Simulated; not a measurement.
Input for the program (plane-wave DFT, PAW):

```yaml
crystal:
  lattice:
    - [2.5410117668, 0.0, 0.0]
    - [-1.2705058834, 2.2005807414, 0.0]
    - [0.0, 0.0, 10.5082524066]
  atoms:
    - { symbol: B, position: [0.0, 0.0, 0.0] }
    - { symbol: "N", position: [0.0, 0.0, 0.15] }
    - { symbol: B, position: [0.3333333333, 0.6666666667, 0.2] }
    - { symbol: "N", position: [0.3333333333, 0.6666666667, 0.35] }
    - { symbol: B, position: [0.0, 0.0, 0.4] }
    - { symbol: "N", position: [0.0, 0.0, 0.55] }
    - { symbol: B, position: [0.6666666667, 0.3333333333, 0.6] }
    - { symbol: "N", position: [0.6666666667, 0.3333333333, 0.75] }
    - { symbol: B, position: [0.3333333333, 0.6666666667, 0.8] }
    - { symbol: "N", position: [0.3333333333, 0.6666666667, 0.95] }
basis:
  ecutwfc: 420
kpoints:
  mp_grid: { grid: [12, 12, 3] }
hamiltonian:
  xc: pbesol
scf:
  occupations: { method: gaussian, width: 0.02 }
output:
  forces: true
  stress: true
  eigenvalues: true
  populations: true
relax:
  adjacent_minimum: "off"
  f_tol: 0.01
  max_steps: 45
  cell: { stress_tol: 0.05 }
```

Launched with
```bash
dft run input.yaml --threads 1 --pin off --max-ram 2560MiB --backend cpu --events-out ev --progress --plain --runs-dir out
```

Computed with DFT PBEsol, scalar-relativistic, plane waves, PAW.

Part of what the program printed, abridged (iterations and final results):

```
SCF iter   1: F=—  HF=-2669.128162 eV  |F-HF|=—  |Δ(HF+E_count)|=         —  Δρ=1.04e-2  dr2=5.47e-2  ethr=1.77e-3  ⟨swp⟩=6.7  Hψ=6970  notcnv=0  defer=16
SCF iter   2: F=—  HF=-2669.111960 eV  |F-HF|=—  |Δ(HF+E_count)|=   1.62e-2  Δρ=1.92e-3  dr2=2.46e-3  ethr=1.37e-4  ⟨swp⟩=2.6  Hψ=3003  notcnv=0  defer=244
SCF iter   3: F=—  HF=-2669.111386 eV  |F-HF|=—  |Δ(HF+E_count)|=   5.73e-4  Δρ=5.71e-4  dr2=2.22e-4  ethr=6.15e-6  ⟨swp⟩=2.9  Hψ=2450  notcnv=0  defer=244
SCF iter   4: F=—  HF=-2669.111347 eV  |F-HF|=—  |Δ(HF+E_count)|=   3.92e-5  Δρ=9.56e-5  dr2=3.93e-6  ethr=5.55e-7  ⟨swp⟩=2.8  Hψ=2181  notcnv=0  defer=244
SCF iter   5: F=—  HF=-2669.111335 eV  |F-HF|=—  |Δ(HF+E_count)|=   1.22e-5  Δρ=3.04e-5  dr2=6.03e-7  ethr=9.81e-9  ⟨swp⟩=2.0  Hψ=1983  notcnv=0  defer=244
SCF iter   6: F=-2669.111335 eV  HF=-2669.111335 eV  |F-HF|=1.65e-9  |Δ(HF+E_count)|=   1.49e-7  Δρ=3.30e-6  dr2=3.51e-9  ethr=2.50e-10  ⟨swp⟩=11.2  Hψ=7350  notcnv=0
SCF 1 converged in 6 iterations: F = -2669.111335 eV  dr2 = 3.51e-9
relax step   1: F+E_penalty+E_count = -2669.11133483 eV  Δ(F+E_penalty+E_count) = +0.000e0 eV  max|allowed force component| = 1.981e-1 eV/Å  Δτ_max = 0.0000 Å  P = -0.634 GPa  Ω = 58.759 Å³  (6 SCF iters, dr2 threshold 1.00e-7 eV, accepted)
Crystal: 10 atoms, lattice volume = 58.702 Å³
Initial density: handed on by an earlier stage of this run
Initial wavefunctions: those handed on with the density
SCF iter   1: F=—  HF=-2669.120230 eV  |F-HF|=—  |Δ(HF+E_count)|=         —  Δρ=2.26e-3  dr2=1.80e-3  ethr=4.28e-6  ⟨swp⟩=3.3  Hψ=7483  notcnv=0
SCF iter   2: F=—  HF=-2669.119710 eV  |F-HF|=—  |Δ(HF+E_count)|=   5.20e-4  Δρ=9.11e-4  dr2=1.92e-4  ethr=4.28e-6  ⟨swp⟩=2.1  Hψ=2263  notcnv=0
SCF iter   3: F=—  HF=-2669.119657 eV  |F-HF|=—  |Δ(HF+E_count)|=   5.23e-5  Δρ=1.86e-4  dr2=6.93e-6  ethr=4.81e-7  ⟨swp⟩=2.0  Hψ=2478  notcnv=0
SCF iter   4: F=-2669.119657 eV  HF=-2669.119658 eV  |F-HF|=2.10e-7  |Δ(HF+E_count)|=   1.74e-7  Δρ=3.33e-5  dr2=4.20e-7  ethr=1.73e-8  ⟨swp⟩=2.6  Hψ=2276  notcnv=0
SCF iter   5: F=-2669.119658 eV  HF=-2669.119658 eV  |F-HF|=7.81e-9  |Δ(HF+E_count)|=   4.64e-8  Δρ=8.44e-6  dr2=2.18e-8  ethr=1.05e-9  ⟨swp⟩=2.1  Hψ=2122  notcnv=0
SCF iter   6: F=-2669.119658 eV  HF=-2669.119658 eV  |F-HF|=1.72e-10  |Δ(HF+E_count)|=  7.28e-10  Δρ=1.11e-6  dr2=3.80e-10  ethr=5.45e-11  ⟨swp⟩=3.2  Hψ=5227  notcnv=0
SCF 2 converged in 6 iterations: F = -2669.119658 eV  dr2 = 3.80e-10
relax step   2: F+E_penalty+E_count = -2669.11965760 eV  Δ(F+E_penalty+E_count) = -8.323e-3 eV  max|allowed force component| = 1.772e-1 eV/Å  Δτ_max = 0.0095 Å  P = -0.269 GPa  Ω = 58.702 Å³  energy of the carried Pulay correction = +3.857e-4 eV  (6 SCF iters, dr2 threshold 1.00e-6 eV, accepted)
Crystal: 10 atoms, lattice volume = 58.674 Å³
SCF iter   1: F=—  HF=-2669.121226 eV  |F-HF|=—  |Δ(HF+E_count)|=         —  Δρ=5.73e-4  dr2=1.66e-4  ethr=4.25e-7  ⟨swp⟩=2.9  Hψ=6464  notcnv=0
SCF iter   2: F=—  HF=-2669.121169 eV  |F-HF|=—  |Δ(HF+E_count)|=   5.67e-5  Δρ=2.14e-4  dr2=1.50e-5  ethr=4.14e-7  ⟨swp⟩=2.3  Hψ=2232  notcnv=0
SCF iter   3: F=-2669.121166 eV  HF=-2669.121167 eV  |F-HF|=2.97e-7  |Δ(HF+E_count)|=   2.76e-6  Δρ=5.55e-5  dr2=8.63e-7  ethr=3.76e-8  ⟨swp⟩=2.6  Hψ=2327  notcnv=0
SCF iter   4: F=-2669.121166 eV  HF=-2669.121166 eV  |F-HF|=2.59e-8  |Δ(HF+E_count)|=   5.17e-8  Δρ=1.07e-5  dr2=4.79e-8  ethr=2.16e-9  ⟨swp⟩=2.6  Hψ=2156  notcnv=0
SCF iter   5: F=-2669.121166 eV  HF=-2669.121166 eV  |F-HF|=4.13e-10  |Δ(HF+E_count)|=   6.38e-9  Δρ=2.47e-6  dr2=1.50e-9  ethr=1.20e-10  ⟨swp⟩=2.2  Hψ=2114  notcnv=0
SCF iter   6: F=-2669.121166 eV  HF=-2669.121166 eV  |F-HF|=2.09e-11  |Δ(HF+E_count)|=  6.73e-11  Δρ=4.68e-7  dr2=5.49e-11  ethr=3.75e-12  ⟨swp⟩=3.2  Hψ=5528  notcnv=0
SCF 3 converged in 6 iterations: F = -2669.121166 eV  dr2 = 5.49e-11
relax step   3: F+E_penalty+E_count = -2669.12116645 eV  Δ(F+E_penalty+E_count) = -1.509e-3 eV  max|allowed force component| = 1.014e-1 eV/Å  Δτ_max = 0.0030 Å  P = -0.093 GPa  Ω = 58.674 Å³  energy of the carried Pulay correction = +5.764e-4 eV  (6 SCF iters, dr2 threshold 1.00e-6 eV, accepted)
Crystal: 10 atoms, lattice volume = 58.660 Å³
SCF iter   1: F=—  HF=-2669.121983 eV  |F-HF|=—  |Δ(HF+E_count)|=         —  Δρ=6.90e-4  dr2=2.05e-4  ethr=4.98e-7  ⟨swp⟩=3.2  Hψ=6442  notcnv=0
SCF iter   2: F=—  HF=-2669.121905 eV  |F-HF|=—  |Δ(HF+E_count)|=   7.79e-5  Δρ=2.69e-4  dr2=2.44e-5  ethr=4.98e-7  ⟨swp⟩=2.1  Hψ=2354  notcnv=0
SCF iter   3: F=-2669.121898 eV  HF=-2669.121899 eV  |F-HF|=1.75e-7  |Δ(HF+E_count)|=   6.24e-6  Δρ=4.42e-5  dr2=5.61e-7  ethr=6.10e-8  ⟨swp⟩=2.6  Hψ=2424  notcnv=0
SCF iter   4: F=-2669.121898 eV  HF=-2669.121899 eV  |F-HF|=2.85e-8  |Δ(HF+E_count)|=   1.16e-8  Δρ=9.16e-6  dr2=4.68e-8  ethr=1.40e-9  ⟨swp⟩=2.4  Hψ=2145  notcnv=0
SCF iter   5: F=-2669.121899 eV  HF=-2669.121899 eV  |F-HF|=5.98e-10  |Δ(HF+E_count)|=   7.92e-9  Δρ=1.97e-6  dr2=1.41e-9  ethr=1.17e-10  ⟨swp⟩=2.1  Hψ=2117  notcnv=0
SCF iter   6: F=-2669.121899 eV  HF=-2669.121899 eV  |F-HF|=2.27e-11  |Δ(HF+E_count)|=  1.66e-10  Δρ=4.57e-7  dr2=5.70e-11  ethr=3.52e-12  ⟨swp⟩=3.1  Hψ=5320  notcnv=0
SCF 4 converged in 6 iterations: F = -2669.121899 eV  dr2 = 5.70e-11
relax step   4: F+E_penalty+E_count = -2669.12189850 eV  Δ(F+E_penalty+E_count) = -7.321e-4 eV  max|allowed force component| = 1.921e-3 eV/Å  Δτ_max = 0.0022 Å  P = -0.016 GPa  Ω = 58.660 Å³  energy of the carried Pulay correction = +6.687e-4 eV  (6 SCF iters, dr2 threshold 8.00e-7 eV, accepted)
Initial wavefunctions: pseudopotential atomic-orbital guess (no wavefunctions were taken with the density)
SCF iter   1: F=—  HF=-2669.121340 eV  |F-HF|=—  |Δ(HF+E_count)|=         —  Δρ=5.23e-5  dr2=1.44e-7  ethr=5.66e-9  ⟨swp⟩=4.1  Hψ=12315  notcnv=0
SCF iter   2: F=—  HF=-2669.121330 eV  |F-HF|=—  |Δ(HF+E_count)|=   1.07e-5  Δρ=2.61e-5  dr2=3.39e-8  ethr=3.61e-10  ⟨swp⟩=2.3  Hψ=2496  notcnv=0
SCF iter   3: F=—  HF=-2669.121330 eV  |F-HF|=—  |Δ(HF+E_count)|=   2.14e-7  Δρ=1.50e-6  dr2=6.51e-10  ethr=8.47e-11  ⟨swp⟩=2.8  Hψ=2550  notcnv=0
SCF iter   4: F=-2669.121330 eV  HF=-2669.121330 eV  |F-HF|=8.19e-12  |Δ(HF+E_count)|=  1.50e-10  Δρ=3.62e-7  dr2=2.01e-11  ethr=1.63e-12  ⟨swp⟩=2.1  Hψ=2220  notcnv=0
SCF iter   5: F=-2669.121330 eV  HF=-2669.121330 eV  |F-HF|=4.55e-13  |Δ(HF+E_count)|=  1.23e-11  Δρ=6.89e-8  dr2=1.83e-12  ethr=1.00e-12  ⟨swp⟩=1.0  Hψ=1500  notcnv=0
SCF iter   6: F=-2669.121330 eV  HF=-2669.121330 eV  |F-HF|=4.55e-13  |Δ(HF+E_count)|=  4.55e-13  Δρ=1.49e-8  dr2=1.30e-13  ethr=1.00e-12  ⟨swp⟩=1.0  Hψ=1500  notcnv=0
SCF iter   7: F=-2669.121330 eV  HF=-2669.121330 eV  |F-HF|=4.55e-13  |Δ(HF+E_count)|=    0.00e0  Δρ=4.46e-9  dr2=5.45e-15  ethr=1.00e-12  ⟨swp⟩=1.0  Hψ=1500  notcnv=0
SCF iter   8: F=-2669.121330 eV  HF=-2669.121330 eV  |F-HF|=0.00e0  |Δ(HF+E_count)|=  4.55e-13  Δρ=1.31e-9  dr2=6.69e-16  ethr=1.00e-12  ⟨swp⟩=1.1  Hψ=3244  notcnv=0
SCF 5 converged in 8 iterations: F = -2669.121330 eV  dr2 = 6.69e-16
Crystal: 10 atoms, lattice volume = 58.656 Å³
SCF iter   1: F=—  HF=-2669.121374 eV  |F-HF|=—  |Δ(HF+E_count)|=         —  Δρ=3.03e-5  dr2=4.81e-7  ethr=1.15e-9  ⟨swp⟩=2.0  Hψ=6054  notcnv=0
SCF iter   2: F=—  HF=-2669.121362 eV  |F-HF|=—  |Δ(HF+E_count)|=   1.14e-5  Δρ=1.08e-5  dr2=5.09e-8  ethr=1.15e-9  ⟨swp⟩=2.8  Hψ=2527  notcnv=0
SCF iter   3: F=-2669.121362 eV  HF=-2669.121362 eV  |F-HF|=6.24e-10  |Δ(HF+E_count)|=   1.24e-8  Δρ=2.28e-6  dr2=1.93e-9  ethr=1.27e-10  ⟨swp⟩=2.6  Hψ=2506  notcnv=0
SCF iter   4: F=-2669.121362 eV  HF=-2669.121362 eV  |F-HF|=1.77e-11  |Δ(HF+E_count)|=  1.12e-10  Δρ=4.44e-7  dr2=5.98e-11  ethr=4.82e-12  ⟨swp⟩=2.7  Hψ=2519  notcnv=0
SCF iter   5: F=-2669.121362 eV  HF=-2669.121362 eV  |F-HF|=3.64e-12  |Δ(HF+E_count)|=  1.82e-12  Δρ=1.08e-7  dr2=5.88e-12  ethr=1.00e-12  ⟨swp⟩=1.0  Hψ=1500  notcnv=0
SCF iter   6: F=-2669.121362 eV  HF=-2669.121362 eV  |F-HF|=4.55e-13  |Δ(HF+E_count)|=  1.82e-12  Δρ=1.94e-8  dr2=1.91e-13  ethr=1.00e-12  ⟨swp⟩=1.3  Hψ=3371  notcnv=0
SCF 6 converged in 6 iterations: F = -2669.121362 eV  dr2 = 1.91e-13
relax step   6: F+E_penalty+E_count = -2669.12136242 eV  Δ(F+E_penalty+E_count) = -3.259e-5 eV  max|allowed force component| = 1.557e-4 eV/Å  Δτ_max = 0.0001 Å  P = -0.003 GPa  Ω = 58.656 Å³  energy of the carried Pulay correction = +3.122e-5 eV  (6 SCF iters, dr2 threshold 1.58e-8 eV, accepted)
SCF iter   1: F=—  HF=-2669.121355 eV  |F-HF|=—  |Δ(HF+E_count)|=         —  Δρ=1.38e-6  dr2=3.28e-10  ethr=5.62e-9  ⟨swp⟩=4.1  Hψ=12314  notcnv=0
SCF iter   2: F=—  HF=-2669.121344 eV  |F-HF|=—  |Δ(HF+E_count)|=   1.12e-5  Δρ=7.37e-7  dr2=1.38e-10  ethr=1.00e-12  ⟨swp⟩=3.0  Hψ=3278  notcnv=0
SCF iter   3: F=-2669.121344 eV  HF=-2669.121344 eV  |F-HF|=3.18e-12  |Δ(HF+E_count)|=  7.28e-12  Δρ=4.93e-7  dr2=4.30e-11  ethr=1.00e-12  ⟨swp⟩=1.0  Hψ=1500  notcnv=0
SCF iter   4: F=-2669.121344 eV  HF=-2669.121344 eV  |F-HF|=0.00e0  |Δ(HF+E_count)|=  1.50e-11  Δρ=6.40e-8  dr2=1.31e-12  ethr=1.00e-12  ⟨swp⟩=1.0  Hψ=1500  notcnv=0
SCF iter   5: F=-2669.121344 eV  HF=-2669.121344 eV  |F-HF|=0.00e0  |Δ(HF+E_count)|=  4.55e-13  Δρ=5.20e-8  dr2=8.35e-13  ethr=1.00e-12  ⟨swp⟩=1.0  Hψ=1500  notcnv=0
SCF iter   6: F=-2669.121344 eV  HF=-2669.121344 eV  |F-HF|=4.55e-13  |Δ(HF+E_count)|=    0.00e0  Δρ=2.12e-8  dr2=1.22e-13  ethr=1.00e-12  ⟨swp⟩=1.0  Hψ=1500  notcnv=0
SCF iter   7: F=-2669.121344 eV  HF=-2669.121344 eV  |F-HF|=9.09e-13  |Δ(HF+E_count)|=  4.55e-13  Δρ=1.11e-8  dr2=3.21e-14  ethr=1.00e-12  ⟨swp⟩=1.1  Hψ=3282  notcnv=0
SCF 7 converged in 7 iterations: F = -2669.121344 eV  dr2 = 3.21e-14
SCF converged after 7 iterations
Free energy (F): -2669.121344 eV
Harris-Foulkes:  -2669.121344 eV  (|F-HF|=9.09e-13)
Internal energy: -2669.121344 eV  (E = F + TS)
E sigma→0 (E₀):  -2669.121344 eV
Fermi energy:    13.728131 eV
--- Per-component energies (eV) ---
  E_band       = 132.531534
  E_kinetic    = 926.969142
  E_local      = -870.646180  (includes V_loc(G=0)·N_el)
  E_nonlocal   = 283.853753
  E_hartree    = 242.260230
  E_xc         = -463.911584
  E_vxc        = -579.171160  (∫ρ·V_xc dr)
  E_paw        = -992.911103  (= ΣΔE_a)
  E_vpaw       = -112.994981  (= ΣTr[D̂ρ^β])
  E_aug_tail   = 0.000499  (compensation charges beyond the density's cutoff)
  E_ewald      = -1794.950149
  E_core_change = 0.214049  (= ΣΔE_core)
  E_smearing   =  0.000000  (= −TS)
--- Forces (eV/Å), atoms counted from 1 ---
  atom   1  B      0.00000000     0.00000000    -0.00003010
  atom   2  N      0.00000000     0.00000000     0.00013639
  atom   3  B      0.00000000     0.00000000    -0.00010960
  atom   4  N      0.00000000     0.00000000    -0.00009023
  atom   5  B      0.00000000     0.00000000    -0.00000243
  atom   6  N      0.00000000     0.00000000    -0.00003010
  atom   7  B      0.00000000     0.00000000    -0.00000134
  atom   8  N      0.00000000     0.00000000    -0.00006464
  atom   9  B      0.00000000     0.00000000     0.00007723
  atom  10  N      0.00000000     0.00000000     0.00011479
--- Stress (GPa, compression-positive) ---
       -0.003386       0.000000       0.000000
        0.000000      -0.003386       0.000000
        0.000000       0.000000      -0.003635
  P = ⅓ Tr σ = -0.0035 GPa (-0.035 kbar)
--- Band table (eV; the first three rows and the last of 50) ---
  k-point 0: bands = ["-9.0964", "-8.1403", "-8.1204", "-5.6452", "-5.6012", "1.5760", "1.6259", "7.1775", "7.1867", "9.3979", "9.3979", "9.4448", "9.4448", "10.4507", "10.4507", "10.4761", "10.4761", "11.1958", "11.3131", "11.3131", "19.8861", "19.8861", "20.0440", "20.6958", "20.7222", "21.0012", "21.0012", "21.0480", "21.1354", "21.1354"]
  k-point 1: bands = ["-8.9889", "-8.6599", "-7.4104", "-6.5412", "-4.9263", "0.5286", "3.2523", "5.1718", "9.0925", "9.2845", "9.2845", "9.6828", "9.6828", "10.0438", "10.0438", "10.5923", "10.8712", "10.8712", "11.1992", "11.1992", "20.0190", "20.0190", "20.2117", "20.5482", "20.5482", "20.5612", "20.7819", "21.0756", "21.3729", "21.5643"]
  k-point 2: bands = ["-8.9439", "-7.9925", "-7.9726", "-5.5175", "-5.4732", "1.7053", "1.7558", "7.1694", "7.1901", "8.6135", "8.9239", "9.0060", "9.3134", "9.5804", "9.9469", "10.1722", "10.5549", "10.6694", "11.0597", "11.1188", "19.7152", "20.1181", "20.2098", "20.3386", "20.9333", "21.0607", "21.1962", "21.2961", "21.4806", "21.7484"]
  k-point 49: bands = ["-3.6983", "-3.6594", "-3.6475", "-3.5772", "-3.5462", "2.0977", "2.3288", "2.3370", "2.9339", "3.0563", "3.0666", "3.8604", "4.6774", "4.6850", "5.4524", "6.4633", "6.4693", "7.1932", "7.9364", "7.9461", "17.7348", "19.4174", "19.4365", "20.0909", "22.4994", "22.5677", "23.3867", "24.4308", "24.4915", "25.2202"]
--- Relaxed structure (5 steps of the walk, 5 accepted, 2 SCFs on fresh bases) ---
  F+E_penalty+E_count = -2669.12134362 eV   max|allowed force component| = 1.364e-4 eV/Å   (the final SCF, on the basis selected at the relaxed cell)
  cell:  # Å, volume = 58.6557 Å³
    - [2.54605362, 0.0, 0.0]
    - [-1.27302681, 2.20494711, 0.0]
    - [0.0, 0.0, 10.44826996]
  atoms:
    - { symbol: B, position: [0.0, 0.0, -0.00082564] }
    - { symbol: N, position: [0.0, 0.0, 0.14982691] }
    - { symbol: B, position: [0.33333333, 0.66666666, 0.20034139] }
    - { symbol: N, position: [0.33333333, 0.66666666, 0.35090786] }
    - { symbol: B, position: [0.0, 0.0, 0.40099139] }
    - { symbol: N, position: [0.0, 0.0, 0.55039277] }
    - { symbol: B, position: [0.66666666, 0.33333333, 0.60020684] }
    - { symbol: N, position: [0.66666666, 0.33333333, 0.74971383] }
    - { symbol: B, position: [0.33333333, 0.66666666, 0.79948009] }
    - { symbol: N, position: [0.33333333, 0.66666666, 0.94896452] }
--- Löwdin populations: 10 sites ---
  site symbol q [e]
     0      B      2.7030
     1      N      5.2764
     2      B      2.6967
     3      N      5.2757
     4      B      2.6983
     5      N      5.2674
     6      B      2.7047
     7      N      5.2678
     8      B      2.7052
     9      N      5.2681
  spilling = 0.003420 (of n_electrons = 40.000000)
```

The relaxation met its thresholds.

Time: 53 s on 1 thread of Arm Neoverse V2, with other jobs on the host, peak memory 0.34 GiB.